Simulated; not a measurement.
input.yaml

```yaml
crystal:
  lattice:
    - [2.5020384049, 0.0, 0.0]
    - [-1.2510192024, 2.1668288199, 0.0]
    - [0.0, 0.0, 4.4688933305]
  atoms:
    - { symbol: Cr, position: [0.3333333333, 0.6666666667, 0.25] }
    - { symbol: Cr, position: [0.6666666667, 0.3333333333, 0.75] }
hamiltonian:
  xc: revpbe
  pseudopotentials:
    kind: paw
    paw:
      Cr: "pseudopotentials/Cr.paw"
basis:
  ecutwfc: 420
  fft_grid_basis: typed
kpoints:
  mp_grid: { grid: [16, 16, 8], shift: [0, 0, 0] }
magnetization:
  spin_polarized: false
scf:
  occupations: { method: fermi_dirac, width: 0.1 }
  lower_state_search: "off"
output:
  stress: true
```

Terminal output

```
Engine: dft, aarch64-unknown-linux-gnu
Pseudopotentials: kind: paw
Pseudopotential: Cr, paw, valence charge 14, recommended cutoff 420 eV (normal) 
Functional definition: revPBE
  parameter kappa = 1.245
  parameter beta = 0.06672455060314922
  exchange = pbe_x(kappa = kappa, mu = beta*pi^2/3)
  correlation = pbe_c(beta = beta)
Crystal: 2 atoms, lattice volume = 24.228 Å³
Basis set: ecut = 420 eV, 489 PW (Γ)
Bands: 18, of which v1, the nominal top of the filled ones, is band 14 counted from 1 (13 counted from 0)
Symmetry: 24 space group operations
Space group: P63/mmc (ITA 194), of the structure as read, at distance tolerance 2.9e-5 Å
k-points: 150 of 2048
Non-local potential: Cr, projectors of the file, l = 0: 3, l = 1: 2, l = 2: 3, l = 3: 1
PAW form: soft (Blöchl's): semilocal exchange-correlation on the pseudo side does not see the compensation charge
PAW frozen core: Cr, regenerated for the run's functional, and the local potential with it (the file was generated under x = pbe(κ = 0.804, μ = 0.2195149727645171), c = pbe(β = 0.06672455060314922))
PAW one-centre angular grid: Cr, 590 points (default); XC on 64 Gauss nodes
Initial density: superposition of atomic densities (neutral atoms: chi_scale 0, normalization atom), corrected by the library's trained network
Initial wavefunctions: pseudopotential atomic-orbital guess
Functional: x = revpbe(κ = 1.245, μ = 0.2195149727645171), c = pbe(β = 0.06672455060314922)
SCF iter   1: F=—  HF=-6761.131018 eV  |F-HF|=—  |Δ(HF+E_count)|=         —  Δρ=9.15e-3  dr2=1.61e-2  ethr=1.77e-3  ⟨swp⟩=4.2  Hψ=21289  notcnv=0
automatic band count: the SCF goes on with 22 bands, as 18 were too few: the levels above may hold too much charge
SCF iter   2: F=—  HF=-6761.128898 eV  |F-HF|=—  |Δ(HF+E_count)|=   2.12e-3  Δρ=4.76e-3  dr2=4.68e-3  ethr=5.75e-5  ⟨swp⟩=1.0  Hψ=4500  notcnv=0
SCF iter   3: F=—  HF=-6761.128026 eV  |F-HF|=—  |Δ(HF+E_count)|=   8.73e-4  Δρ=5.28e-4  dr2=4.77e-5  ethr=1.67e-5  ⟨swp⟩=2.2  Hψ=4057  notcnv=0
SCF iter   4: F=—  HF=-6761.128013 eV  |F-HF|=—  |Δ(HF+E_count)|=   1.31e-5  Δρ=1.06e-4  dr2=1.53e-6  ethr=1.70e-7  ⟨swp⟩=2.3  Hψ=4678  notcnv=0
SCF iter   5: F=—  HF=-6761.128013 eV  |F-HF|=—  |Δ(HF+E_count)|=   9.30e-8  Δρ=3.58e-5  dr2=1.65e-7  ethr=5.48e-9  ⟨swp⟩=2.4  Hψ=5330  notcnv=0
SCF iter   6: F=-6761.128013 eV  HF=-6761.128013 eV  |F-HF|=8.09e-10  |Δ(HF+E_count)|=   7.26e-8  Δρ=3.88e-6  dr2=1.88e-9  ethr=3.57e-10  ⟨swp⟩=3.9  Hψ=8790  notcnv=0
SCF 1 converged in 6 iterations: F = -6761.128013 eV  dr2 = 1.88e-9
SCF converged after 6 iterations
Free energy (F): -6761.128013 eV
Harris-Foulkes:  -6761.128013 eV  (|F-HF|=8.09e-10)
Internal energy: -6761.020339 eV  (E = F + TS)
E sigma→0 (E₀):  -6761.074176 eV
Entropy (-TS):   -0.107674 eV (-53.837 meV/atom)
Fermi energy:    18.316576 eV
--- Per-component energies (eV) ---
  E_band       = -311.889447
  E_kinetic    = 685.814518
  E_local      = -2445.161391  (includes V_loc(G=0)·N_el)
  E_nonlocal   = 156.465245
  E_hartree    = 1063.010415
  E_xc         = -279.760868
  E_vxc        = -356.510047  (∫ρ·V_xc dr)
  E_paw        = -2396.376417  (= ΣΔE_a)
  E_vpaw       = -478.517330  (= ΣTr[D̂ρ^β])
  E_aug_tail   = 0.000775  (compensation charges beyond the density's cutoff)
  E_ewald      = -3544.939766
  E_core_change = -0.072849  (= ΣΔE_core)
  E_smearing   = -0.107674  (= −TS)
  E_closure    = 0.000000  (closes the sum)
  Σ components = -6761.128013   (vs F -6761.128013, Δ=0.00e0)
--- Stress (GPa, compression-positive) ---
        0.052856       0.000000       0.000000
        0.000000       0.052856       0.000000
        0.000000       0.000000       0.011048
  P = ⅓ Tr σ = 0.0389 GPa (0.389 kbar)
```

The revPBE equation of state behind this (2 atoms in its input) needed 2.1 s (wall time) on 2 threads (processor not recorded). The program was a development build.
